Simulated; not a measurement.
An input:

```yaml
crystal:
  lattice:
    - [2.9154936599, 0.0, 0.0]
    - [-1.45774683, 2.5248915741, 0.0]
    - [0.0, 0.0, 9.8087943844]
  atoms:
    - { symbol: Pt, position: [1.0, 1.0, 0.0] }
    - { symbol: Pt, position: [1.0, 1.0, 0.5] }
    - { symbol: Pt, position: [0.3333333333, 0.6666666667, 0.25] }
    - { symbol: Pt, position: [0.6666666667, 0.3333333333, 0.75] }
hamiltonian:
  xc: blyp
  pseudopotentials:
    kind: paw
    paw:
      Pt: "pseudopotentials/Pt.paw"
basis:
  ecutwfc: 420
  fft_grid_basis: typed
kpoints:
  mp_grid: { grid: [14, 14, 4], shift: [0, 0, 0] }
magnetization:
  spin_polarized: false
scf:
  occupations: { method: fermi_dirac, width: 0.1 }
  lower_state_search: "off"
output:
  stress: true
```

Terminal output

```
Engine: dft, aarch64-unknown-linux-gnu
Pseudopotentials: kind: paw
Pseudopotential: Pt, paw, valence charge 18, recommended cutoff 420 eV (normal) 
Functional definition: BLYP
  parameter beta = 0.0042
  parameter a = 0.04918
  parameter b = 0.132
  parameter c = 0.2533
  parameter d = 0.349
  exchange = b88_x(beta = beta)
  correlation = lyp_c(a = a, b = b, c = c, d = d)
Crystal: 4 atoms, lattice volume = 72.206 Å³
Basis set: ecut = 420 eV, 1389 PW (Γ), exchange–correlation on 40×40×144 points (8 copies of the dense FFT grid, shifted against one another)
Bands: 44, of which v1, the nominal top of the filled ones, is band 36 counted from 1 (35 counted from 0)
Symmetry: 24 space group operations
Space group: P63/mmc (ITA 194), of the structure as read, at distance tolerance 4.2e-5 Å
k-points: 72 of 784
Non-local potential: Pt, projectors of the file, l = 0: 3, l = 1: 2, l = 2: 2, l = 3: 1
PAW form: soft (Blöchl's): semilocal exchange-correlation on the pseudo side does not see the compensation charge
PAW frozen core: Pt, regenerated for the run's functional, and the local potential with it (the file was generated under x = pbe(κ = 0.804, μ = 0.2195149727645171), c = pbe(β = 0.06672455060314922))
PAW one-centre angular grid: Pt, 590 points (default); XC on 64 Gauss nodes
Initial density: superposition of atomic densities (neutral atoms: chi_scale 0, normalization atom), corrected by the library's trained network
Initial wavefunctions: pseudopotential atomic-orbital guess
Functional: x = b88, c = lyp
SCF iter   1: F=—  HF=-50196.036566 eV  |F-HF|=—  |Δ(HF+E_count)|=         —  Δρ=9.47e-3  dr2=6.73e-2  ethr=1.77e-3  ⟨swp⟩=5.5  Hψ=10327  notcnv=0  defer=25
SCF iter   2: F=—  HF=-50196.032878 eV  |F-HF|=—  |Δ(HF+E_count)|=   3.69e-3  Δρ=5.49e-3  dr2=2.19e-2  ethr=9.34e-5  ⟨swp⟩=1.0  Hψ=3747  notcnv=0  defer=24
SCF iter   3: F=—  HF=-50196.030636 eV  |F-HF|=—  |Δ(HF+E_count)|=   2.24e-3  Δρ=1.00e-3  dr2=4.70e-4  ethr=3.04e-5  ⟨swp⟩=2.0  Hψ=4308  notcnv=0  defer=24
SCF iter   4: F=—  HF=-50196.030864 eV  |F-HF|=—  |Δ(HF+E_count)|=   2.28e-4  Δρ=1.81e-4  dr2=2.26e-5  ethr=6.52e-7  ⟨swp⟩=2.3  Hψ=4851  notcnv=0  defer=24
SCF iter   5: F=—  HF=-50196.030869 eV  |F-HF|=—  |Δ(HF+E_count)|=   4.78e-6  Δρ=5.80e-5  dr2=2.23e-6  ethr=3.14e-8  ⟨swp⟩=2.0  Hψ=4479  notcnv=0  defer=24
SCF iter   6: F=—  HF=-50196.030870 eV  |F-HF|=—  |Δ(HF+E_count)|=   1.81e-6  Δρ=1.47e-5  dr2=1.18e-7  ethr=3.10e-9  ⟨swp⟩=2.0  Hψ=4116  notcnv=0  defer=24
SCF iter   7: F=-50196.030870 eV  HF=-50196.030870 eV  |F-HF|=3.62e-9  |Δ(HF+E_count)|=   7.60e-8  Δρ=3.70e-6  dr2=8.36e-9  ethr=1.39e-10  ⟨swp⟩=4.0  Hψ=9569  notcnv=0
SCF 1 converged in 7 iterations: F = -50196.030870 eV  dr2 = 8.36e-9
SCF converged after 7 iterations
Free energy (F): -50196.030870 eV
Harris-Foulkes:  -50196.030870 eV  (|F-HF|=3.62e-9)
Internal energy: -50195.757786 eV  (E = F + TS)
E sigma→0 (E₀):  -50195.894328 eV
Entropy (-TS):   -0.273085 eV (-68.271 meV/atom)
Fermi energy:    18.789408 eV
--- Per-component energies (eV) ---
  E_band       = -786.312414
  E_kinetic    = 2538.591457
  E_local      = -6801.177782  (includes V_loc(G=0)·N_el)
  E_nonlocal   = 795.022561
  E_hartree    = 2504.336833
  E_xc         = -1026.069122
  E_vxc        = -1181.649410  (∫ρ·V_xc dr)
  E_paw        = -37934.694596  (= ΣΔE_a)
  E_vpaw       = -1145.772160  (= ΣTr[D̂ρ^β])
  E_aug_tail   = 0.000686  (compensation charges beyond the density's cutoff)
  E_ewald      = -10272.325672
  E_core_change = 0.557851  (= ΣΔE_core)
  E_smearing   = -0.273085  (= −TS)
  E_closure    = 0.000000  (closes the sum)
  Σ components = -50196.030870   (vs F -50196.030870, Δ=0.00e0)
--- Stress (GPa, compression-positive) ---
      -12.403016       0.000000       0.000000
        0.000000     -12.403016       0.000000
        0.000000       0.000000     -11.679781
  P = ⅓ Tr σ = -12.1619 GPa (-121.619 kbar)
```

The BLYP equation of state behind this (4 atoms in its input) took 3.9 s of wall time on 2 threads of Arm Neoverse V2. The host was shared with other jobs. The program was a development build.
